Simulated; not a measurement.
# GeRh (element-swapped structure): how the settings move a single-point run

Question: which choices in the input matter for GeRh (element-swapped structure)?

Method: reference: DFT r2SCAN, plane waves, PAW, scalar-relativistic, no spin polarisation.

**1. The system as given**

The structure is orthorhombic, space group Pnma (No. 62). The conventional cell has a = 5.573 Å, b = 3.466 Å, c = 6.238 Å, α = 90.00°, β = 90.00°, γ = 90.00°. Rh (site symmetry m) is surrounded by 6 Ge at 2.46 to 2.67 Å. Ge (site symmetry m) has 6 Rh at 2.46 to 2.67 Å as nearest neighbours.

Structure file:

```cif
data_structure
_symmetry_space_group_name_H-M 'Pnma'
_symmetry_Int_Tables_number 62
_cell_length_a 5.5726
_cell_length_b 3.4661
_cell_length_c 6.2380
_cell_angle_alpha 90.000
_cell_angle_beta 90.000
_cell_angle_gamma 90.000
_cell_volume 120.49
loop_
_atom_site_label
_atom_site_type_symbol
_atom_site_symmetry_multiplicity
_atom_site_Wyckoff_symbol
_atom_site_fract_x
_atom_site_fract_y
_atom_site_fract_z
_atom_site_occupancy
Rh1 Rh 4 c 0.99000 0.75000 0.19200 1
Ge1 Ge 4 c 0.81500 0.75000 0.59000 1
```

**2. Reference**

Input file input.yaml:

```yaml
crystal:
  lattice:
    - [6.23803124, 0.0, 0.0]
    - [0.0, 5.57261402, 0.0]
    - [0.0, 0.0, 3.46612477]
  atoms:
    - { symbol: Rh, position: [0.192, 0.01, 0.25] }
    - { symbol: Rh, position: [0.808, 0.99, 0.75] }
    - { symbol: Rh, position: [0.692, 0.49, 0.75] }
    - { symbol: Rh, position: [0.308, 0.51, 0.25] }
    - { symbol: Ge, position: [0.59, 0.185, 0.25] }
    - { symbol: Ge, position: [0.41, 0.815, 0.75] }
    - { symbol: Ge, position: [0.09, 0.315, 0.75] }
    - { symbol: Ge, position: [0.91, 0.685, 0.25] }
  symmetry: { tolerance: 0.0003 }
kpoints:
  mp_grid: { grid: [3, 3, 5], shift: [0, 0, 0] }
magnetization:
  spin_polarized: false
scf:
  occupations: { method: fermi_dirac }
hamiltonian:
  pseudopotentials: { kind: paw }
  xc: r2scan
basis:
  ecutwfc: 500
output:
  forces: true
  stress: true
  eigenvalues: true
```

On the command line:

```bash
$ dft run input.yaml --threads 1 --pin off --max-ram 2560MiB --backend cpu --events-out ev --progress --plain --runs-dir out
```

**3. Variant: lower_state_search off, xc rpbe, xc_grid 4**

Changes to input.yaml since step 2:

```diff
@@ -21,7 +21,9 @@
   occupations: { method: fermi_dirac }
+  lower_state_search: "off"
 hamiltonian:
   pseudopotentials: { kind: paw }
-  xc: r2scan
+  xc: rpbe
 basis:
   ecutwfc: 500
+  xc_grid: 4
 output:
```

**4. Changed: occupations.method cold, occupations.width 0.1, preconditioner resta, dispersion d3bjatm**

Changes to input.yaml since step 2:

```diff
@@ -20,3 +20,4 @@
 scf:
-  occupations: { method: fermi_dirac }
+  occupations: { method: cold, width: 0.1 }
+  mixing: { preconditioner: resta }
 hamiltonian:
@@ -24,2 +25,3 @@
   xc: r2scan
+  dispersion: d3bjatm
 basis:
```

**5. Changed: dispersion d3bjatm**

Changes to input.yaml since step 2:

```diff
@@ -24,2 +24,3 @@
   xc: r2scan
+  dispersion: d3bjatm
 basis:
@@ -30 +31,5 @@
   eigenvalues: true
+  write_density: true
+  write_potential: true
+  elf: true
+  volumetric_format: npy
```

**6. Variant: occupations.method cold, occupations.width 0.001**

Changes to input.yaml since step 2:

```diff
@@ -20,3 +20,3 @@
 scf:
-  occupations: { method: fermi_dirac }
+  occupations: { method: cold, width: 0.001 }
 hamiltonian:
@@ -30 +30,5 @@
   eigenvalues: true
+  write_density: true
+  write_potential: true
+  elf: true
+  volumetric_format: npy
```

What does the calculation give? Wanted: for each run, ending; energy change; pressure; gap; force.

As calculated:

```csv
run,ending,energy change,pressure (GPa),gap (eV),force (eV/Å),cycles,time
reference,converged,0,1.8,0.00,0.82,8,8.5 s
"1: lower_state_search off, xc rpbe, xc_grid 4",converged,not comparable,9.9,0.00,0.84,7,4.9 s
"2: occupations.method cold, occupations.width 0.1, preconditioner resta, dispersion d3bjatm",converged,-192.3 meV/atom (σ→0) (offset of the dispersion model),0.2,0.00,0.82,8,8.6 s
3: dispersion d3bjatm,converged,-193.5 meV/atom (offset of the dispersion model),0.2,0.00,0.82,8,10 s
"4: occupations.method cold, occupations.width 0.001",converged,+1.6 meV/atom (σ→0),1.8,0.00,0.79,8,10 s
```

Times don't compare one to one where runs were asked for different outputs or read a saved state (see the inputs); cycles may leave out searches for a lower state.

Residual by cycle in the longest SCF loop of each run; runs are numbered as in the table. The quantity is the density residual dr2, in eV.

```csv
cycle,reference,run 1,run 2,run 3,run 4
1,0.0472,0.0624,0.0555,0.0472,0.0603
2,0.0181,0.0172,0.0293,0.0181,0.0124
3,0.00323,7.2e-4,0.0179,0.00323,0.00225
4,6.6e-4,1.3e-4,5.5e-4,6.6e-4,1.4e-4
5,1.4e-4,6.8e-6,3.7e-5,1.4e-4,1.2e-4
6,3.4e-6,6.3e-7,1.9e-6,3.4e-6,9.3e-6
7,7.1e-7,2.6e-8,2.0e-7,7.1e-7,1.5e-7
8,4.5e-8,-,4.9e-9,4.5e-8,1.3e-8
```

«occupations.method cold, occupations.width 0.001» moves the energy by +1.6 meV/atom. The pressure spans 0.2 to 9.9 GPa over the reference and the converged variants. The reference leaves spin out although Rh can carry a moment, so its state need not be the lowest.

The reference is no final answer either: its mesh is coarse for a cell with so small a gap or none; the structure is made up and not relaxed.

Cost: 5 timed runs behind this (inputs of 8 atoms) needed 4.9 to 10 s of wall time each (median 8.6 s), on one thread of Intel Xeon 6975P-C (Granite Rapids). The hosts were shared, so the times are rough. The program was a development build.
